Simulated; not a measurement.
BeTe built on the wurtzite prototype, relaxed with r2SCAN, was run under altered settings. All numbers are computed, without spin polarisation but where a row says otherwise.

```
Be Te
1.0
     3.98661    0.00000    0.00000
    -1.99331    3.45251    0.00000
     0.00000    0.00000    6.58123
Be Te
2 2
Cartesian
  0.0000 2.3017 0.0048
  1.9933 1.1508 3.2954
  0.0000 2.3017 2.4632
  1.9933 1.1508 5.7538
```

The base run's other keys:
```yaml
kpoints:
  mp_grid: { grid: [6, 6, 4] }
hamiltonian:
  xc: pbe
scf:
  occupations: { method: fixed }
  n_extra_bands: 5
```

It takes 6 iterations with 1761 plane waves at 420 eV and 21 k points, and leaves a mean stress of +0.17 GPa. The gap over this mesh is 2.236 eV. It ran on 4 threads of Arm Neoverse N1, with other jobs on the host.

Outcomes, with energy and stress as changes against the base:
```
                                 setting            outcome  ΔF (meV/atom)  Δ mean stress (GPa)  gap on the mesh (eV)  iterations  wall time
                    scf.n_extra_bands: 0          converged            0.0                 0.00                 2.236           6      1.8 s
 scf.occupations: methfessel_paxton 0.05          converged            0.0                 0.00                 2.236           7        2 s
                     hamiltonian.xc: lda          converged              –                -3.34                 2.191           6        2 s
       scf.mixing.preconditioner: kerker          converged            0.0                 0.00                 2.236           7        2 s
             scf.eigensolver.kind: dense            cut off              –                    –                     –           1       66 s
                    scf.n_extra_bands: 1          converged            0.0                 0.00                 2.236           6      1.7 s
  scf.occupations: methfessel_paxton 0.5  converged, warned            0.0                 0.00                 2.236           7        2 s
       scf.occupations: fermi_dirac 0.05          converged            0.0                 0.00                 2.236           7        2 s
                      basis.ecutwfc: 600          converged           -0.6                 0.00                 2.236           6      3.2 s
                      basis.ecutwfc: 350  converged, warned           +1.8                 0.00                 2.236           6      1.8 s
         scf.mixing.preconditioner: none          converged            0.0                 0.00                 2.236           6        2 s
         kpoints.mp_grid.grid: [8, 8, 1]          converged            -23                +0.25                 2.232           6      1.2 s
                   scf.n_extra_bands: 24          converged            0.0                 0.00                 2.236           6      2.9 s
magnetization.initial_magnetization: 0.5            refused              –                    –                     –           –     0.08 s
                    scf.mixing.beta: 1.9            refused              –                    –                     –           –     0.04 s
```
A dash marks a value that wasn't obtained or can't be compared. «Cut off» means the job's short time limit, which needn't be the setting's fault. Stress is positive in compression. The base took 2 s.

- hamiltonian.xc: lda. The mean stress moves by -3.34 GPa and the gap on the mesh by -0.045 eV (to 2.191). It's another functional on the same cell, so totals aren't comparable.
- scf.eigensolver.kind: dense. The run had no result when its short time limit came, after 1 iteration (the base needs 6).
- scf.occupations: methfessel_paxton 0.5. Energy, stress and gap stay within 1 meV an atom, 0.1 GPa and 0.005 eV of the base. The term −TS is +0.2 meV an atom, of a sign that arises since this scheme's broadening is partly negative. Warned: smearing energy in gap.
- basis.ecutwfc: 350. 1317 plane waves in place of 1761. The free energy moves by +1.8 meV an atom, the mean stress by 0.00 GPa and the gap on the mesh by 0.000 eV (to 2.236). The basis is too small: these are errors of the cutoff. Warned: cutoff below recommended.
- kpoints.mp_grid.grid: [8, 8, 1]. The free energy moves by -23 meV an atom, the mean stress by +0.25 GPa (single components by up to 4.0) and the gap on the mesh by -0.004 eV (to 2.232). The mesh is too coarse.
- magnetization.initial_magnetization: 0.5. The program doesn't start. Error: inconsistent input (scf.occupations.method, magnetization): a σ = 0 step fill (method: fixed, or a smearing width below the step floor) with no hard lock on the total moment puts the same N_el/2 bands in each spin channel, which gives a total moment of zero, but the starting moments sum to +0.5000 μB […]
- scf.mixing.beta: 1.9. It is rejected at once. Error: invalid value for `scf.mixing.beta`: must be finite and in (0, 1]; got 1.9

Within 1 meV an atom, 0.1 GPa and 0.005 eV of the base stay: scf.n_extra_bands: 0; scf.occupations: methfessel_paxton 0.05; scf.mixing.preconditioner: kerker; scf.n_extra_bands: 1; scf.occupations: methfessel_paxton 0.5; scf.occupations: fermi_dirac 0.05; basis.ecutwfc: 600; scf.mixing.preconditioner: none; scf.n_extra_bands: 24.

Spin-orbit coupling is left out, which matters wherever the heavy atoms make up the band edges.
